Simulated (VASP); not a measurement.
# From an unnamed-code input to VASP: InSb (strained zincblende)

Unnamed-code input

```yaml
crystal:
  lattice:
    - [0.0819878252, 3.2795130081, 3.2795130081]
    - [3.2795130081, 0.0819878252, 3.2795130081]
    - [3.3615008333, 3.3615008333, 0.0]
  atoms:
    - { symbol: In, position: [0.0041740341, 0.0041740341, -0.0041740341] }
    - { symbol: Sb, position: [0.2458259659, 0.2458259659, 0.2541740341] }
kpoints:
  mp_grid: { grid: [6, 6, 6] }
  band_path:
    path:
      - [0.0, 0.0, 0.0]
      - [-0.5, -0.5, 0.0]
      - [-0.375, -0.375, 0.25]
      - [-0.375, 0.0, 0.375]
      - [0.0, 0.0, 0.5]
      - [-0.5, -0.25, 0.25]
      - [-0.020426, -0.020426, -0.040853]
      - [-0.021484, -0.021484, -0.000651]
    npoints: 1
hamiltonian:
  xc: pbe
scf:
  occupations: { method: fermi_dirac, width: 0.02 }
  n_extra_bands: 4
output:
  forces: true
  stress: true
  eigenvalues: true
```

Q: Write VASP inputs for this cell and level of theory.

A: 

INCAR

```
GGA = PE
NELM = 120
NBANDS = 16
ISIF = 2
PREC = Accurate
SIGMA = 0.02
ENCUT = 520
LREAL = .FALSE.
EDIFF = 1E-7
LASPH = .TRUE.
NSW = 0
IBRION = -1
ISMEAR = -1
LCHARG = .FALSE.
LWAVE = .FALSE.
```

KPOINTS

```
KPOINTS created by Atomic Simulation Environment
0
Gamma
6 6 6
0 0 0
```

KPOINTS_OPT

```
special points
8
Reciprocal
0.0000000000 0.0000000000 0.0000000000 1
-0.5000000000 -0.5000000000 0.0000000000 1
-0.3750000000 -0.3750000000 0.2500000000 1
-0.3750000000 0.0000000000 0.3750000000 1
0.0000000000 0.0000000000 0.5000000000 1
-0.5000000000 -0.2500000000 0.2500000000 1
-0.0204260000 -0.0204260000 -0.0408530000 1
-0.0214840000 -0.0214840000 -0.0006510000 1
```

POSCAR

```
In Sb
 1.0000000000000000
     0.0819878252000000    3.2795130080999999    3.2795130080999999
     3.2795130080999999    0.0819878252000000    3.2795130080999999
     3.3615008333000000    3.3615008333000000    0.0000000000000000
 In  Sb
   1   1
Cartesian
 -0.0000000000000000 -0.0000000000000000  0.0273775980944947
  1.6807504166500000  1.6807504166500000  1.6123789059555054
```

VASP ran with the recommended PBE PAW datasets (18 valence electrons in the cell). Other inputs would serve too.

```csv
,unnamed code,VASP
gap between bands v and c,-0.01 eV (bands overlap: a metal),-0.01 eV (bands overlap: a metal)
least direct gap,0.00 eV,0.00 eV
pressure,1.5 GPa,1.4 GPa
largest force,0.02 eV/Å,0.02 eV/Å
```

Datasets and cutoffs are each program's own. VASP's cell holds 18 valence electrons and the unnamed code's 28. The unnamed code's stress includes a Pulay correction; VASP's doesn't.

Timing: the PBE single point behind this (2 atoms in its input) needed 73 s of wall time on one MPI rank of Intel Xeon Platinum 8488C. Command: `mpirun -np 1 vasp_std`. The host was shared with other jobs, which can slow a run.
